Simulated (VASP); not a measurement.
Write the native input for VASP 6.6.1 that does the following.

| Quantity | Value |
| --- | --- |
| Task | relaxation of the atoms |
| Functional | LDA |
| Potentials or basis | VASP PAW LDA potentials, release 64 (Cu) |
| Cutoff | 320 eV |
| k mesh | 5 × 5 × 5 |
| Occupations | fermi-dirac, width 0.05 eV |
| Spin | no spin polarisation |
| Further INCAR settings | ALGO = Normal; EDIFF = 1e-07; IBRION = 2; EDIFFG = -0.01; NSW = 40 |

The structure of Cu (a cell with a defect) lies in POSCAR:

```
Cu
1.0
    7.0440000000      0.0000000000      0.0000000000
    0.0000000000      7.0440000000      0.0000000000
    0.0000000000      0.0000000000      7.0440000000
Cu
31
Direct
    0.0000000000      0.0000000000      0.5000000000
    0.0000000000      0.5000000000      0.0000000000
    0.0000000000      0.5000000000      0.5000000000
    0.5000000000      0.0000000000      0.0000000000
    0.5000000000      0.0000000000      0.5000000000
    0.5000000000      0.5000000000      0.0000000000
    0.5000000000      0.5000000000      0.5000000000
    0.0000000000      0.2500000000      0.2500000000
    0.0000000000      0.2500000000      0.7500000000
    0.0000000000      0.7500000000      0.2500000000
    0.0000000000      0.7500000000      0.7500000000
    0.5000000000      0.2500000000      0.2500000000
    0.5000000000      0.2500000000      0.7500000000
    0.5000000000      0.7500000000      0.2500000000
    0.5000000000      0.7500000000      0.7500000000
    0.2500000000      0.0000000000      0.2500000000
    0.2500000000      0.0000000000      0.7500000000
    0.2500000000      0.5000000000      0.2500000000
    0.2500000000      0.5000000000      0.7500000000
    0.7500000000      0.0000000000      0.2500000000
    0.7500000000      0.0000000000      0.7500000000
    0.7500000000      0.5000000000      0.2500000000
    0.7500000000      0.5000000000      0.7500000000
    0.2500000000      0.2500000000      0.0000000000
    0.2500000000      0.2500000000      0.5000000000
    0.2500000000      0.7500000000      0.0000000000
    0.2500000000      0.7500000000      0.5000000000
    0.7500000000      0.2500000000      0.0000000000
    0.7500000000      0.2500000000      0.5000000000
    0.7500000000      0.7500000000      0.0000000000
    0.7500000000      0.7500000000      0.5000000000
```

The cell was built by a generator and needn't be a form met in nature.

These files were run (other wordings do the same):

INCAR

```
SYSTEM = Cu
PREC = Accurate
ENCUT = 320
EDIFF = 1E-7
ISMEAR = -1
SIGMA = 0.05
LREAL = .FALSE.
LASPH = .TRUE.
NELM = 60
ALGO = Normal
ISIF = 2
LWAVE = .FALSE.
LCHARG = .FALSE.
GGA = CA
IBRION = 2
NSW = 40
EDIFFG = -0.01
```

KPOINTS

```
regular mesh
0
G
  5 5 5
  0 0 0
```

Potentials or basis: VASP PAW LDA potentials, release 64 (Cu).

Command:

```console
$ cat potpaw_LDA.64/Cu/POTCAR > POTCAR
$ mpirun -np 1 vasp_std > vasp.out
```

Results of the run:

| Item | Value |
| --- | --- |
| Energy gained by relaxing | 1.3 meV/atom |
| Ionic steps | 5 |
| Largest force after relaxing | 0.010 eV/Å |
| Band gap on the k mesh | none (metal or under the smearing width) |

Run time: 21 min on 1 thread of Intel(R) Xeon(R) 6975P-C (Granite Rapids), with other jobs on the host, peak memory 0.36 GiB.
